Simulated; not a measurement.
Li2O built on the antifluorite prototype, relaxed with r2SCAN, was run under altered settings. All numbers are computed, without spin polarisation but where a row says otherwise.

```
O Li
1.0
     0.00000    2.28637    2.28637
     2.28637    0.00000    2.28637
     2.28637    2.28637    0.00000
O Li
1 2
Cartesian
  0.0000 0.0000 0.0000
  1.1432 1.1432 1.1432
  3.4296 3.4296 3.4296
```

The base run's other keys:
```yaml
kpoints:
  mp_grid: { grid: [4, 4, 4] }
hamiltonian:
  xc: hse06
scf:
  occupations: { method: fixed }
  n_extra_bands: 4
```

It takes 11 iterations with 459 plane waves at 420 eV and 8 k points, and leaves a mean stress of -0.32 GPa. The gap over this mesh is 6.655 eV. It ran on 4 threads of Arm Neoverse V1, with other jobs on the host.

Outcomes, with energy and stress as changes against the base:
```
                                 setting        outcome  ΔF (meV/atom)  Δ mean stress (GPa)  gap on the mesh (eV)  iterations  wall time
PBE hybrid, exx coeff 0.5, omega 0.3 1/Å      converged              –                 -3.0                 7.830          13      1.9 s
                   hamiltonian.xc: wpbeh      converged              –                 +0.5                 6.635          11      1.9 s
PBE hybrid, exx coeff 0.1, omega 0.1 1/Å      converged              –                 +1.9                 5.821          11      1.8 s
               scf.exx.q_mesh: [5, 5, 5]        refused              –                    –                     –           –     0.16 s
                 basis.ecutrho_ratio: 12      converged            0.0                  0.0                 6.655          11      2.3 s
                         scf.max_iter: 2  not converged              –                    –                     –           4      0.8 s
```
A dash marks a value that wasn't obtained or can't be compared. Stress is positive in compression. The base took 1.8 s.

- PBE hybrid, exx coeff 0.5, omega 0.3 1/Å. That is 50 % exact exchange, screened with ω = 0.3 1/Å, against HSE06's 25 % screened at 0.208 1/Å. The mean stress moves by -3.0 GPa and the gap on the mesh by +1.175 eV (to 7.830). Totals of different functionals aren't comparable.
- hamiltonian.xc: wpbeh. The mean stress moves by +0.5 GPa and the gap on the mesh by -0.020 eV (to 6.635). It's another functional on the same cell, so totals aren't comparable.
- PBE hybrid, exx coeff 0.1, omega 0.1 1/Å. That is 10 % exact exchange, screened with ω = 0.1 1/Å, against HSE06's 25 % screened at 0.208 1/Å. The mean stress moves by +1.9 GPa and the gap on the mesh by -0.834 eV (to 5.821). Totals of different functionals aren't comparable. The program warns that on this mesh the truncation of the exchange isn't bounded, so part of the change can be an error of the mesh.
- scf.exx.q_mesh: [5, 5, 5]. It is rejected at once. Error: invalid value for `scf.exx.q_mesh`: must divide elementwise kpoints.mp_grid.grid
- scf.max_iter: 2. The calculation stopped without meeting its thresholds. It stopped after 4 iterations; the base needs 11. Nothing that it printed is a property of the solid. Error: did not converge after 2 iterations: dr2 = 1.57e-3 (threshold 1.00e-7), under the density mixer `msr1`, which `scf.mixing.algorithm: auto` chose by the deck's other keys (type `scf.mixing.algorithm: msr1` to keep it); this is the SCF of exchange-loop cycle 1 […]

Within 1 meV an atom, 0.1 GPa and 0.005 eV of the base stay: basis.ecutrho_ratio: 12.

The stress of a hybrid is loosely converged in these runs.

The meshes of the hybrids are coarse, so their gaps aren't converged to the digits shown.
